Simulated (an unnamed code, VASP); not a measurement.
## One calculation of B, two programs

```
CELL_PARAMETERS angstrom
-2.34348 2.34348 2.34348
2.34348 -2.34348 2.34348
2.34348 2.34348 -2.34348
ATOMIC_POSITIONS crystal
B 0.20600 0.20600 0.20600
B 0.50000 0.00000 0.29400
B 0.29400 0.50000 0.00000
B 0.00000 0.29400 0.50000
B 0.79400 0.79400 0.79400
B 0.50000 0.00000 0.70600
B 0.70600 0.50000 0.00000
B 0.00000 0.70600 0.50000
```

Alike in both runs: task relaxation of cell and atoms; functional PBE; k mesh 6 × 6 × 6; occupations gaussian, width 0.1 eV; no spin polarisation.

|  | VASP | unnamed code |
| --- | --- | --- |
| version | VASP 6.6.1 | unnamed code |
| potentials or method | VASP PAW PBE potentials, release 64 (B) | scalar-relativistic, plane waves, PAW |
| plane-wave cutoff (eV) | 600 | 420 |
| valence electrons in the cell | 24 | 24 |

```csv
,VASP,unnamed code,unnamed code less VASP
"gap on the k mesh at the Fermi level, each at its own relaxed structure (eV)",none,none,-
relaxed volume (Å³/atom),7.75,7.77,+0.022
relaxed cell length with the largest relative difference (Å),4.319,4.323,+0.0040
energy change over the relaxation (meV/atom),-253,-252,+0.2
```

A gap of «none» marks a metal or a gap that the smearing closes.

Caveats: the volume moved by over 15 %.

Run times:

- unnamed code: 10 s of wall time on 1 thread of an Arm Neoverse V1, started by `dft run input.yaml --threads 1 --pin off --max-ram 2048MiB --backend cpu --events-out ev --progress --plain --runs-dir out`.

Each run was timed once on a host shared with other jobs, which can slow it. The unnamed code's time covers its whole relaxation, of 8 steps. The unnamed code was a development build. These times show the scale of the cost.
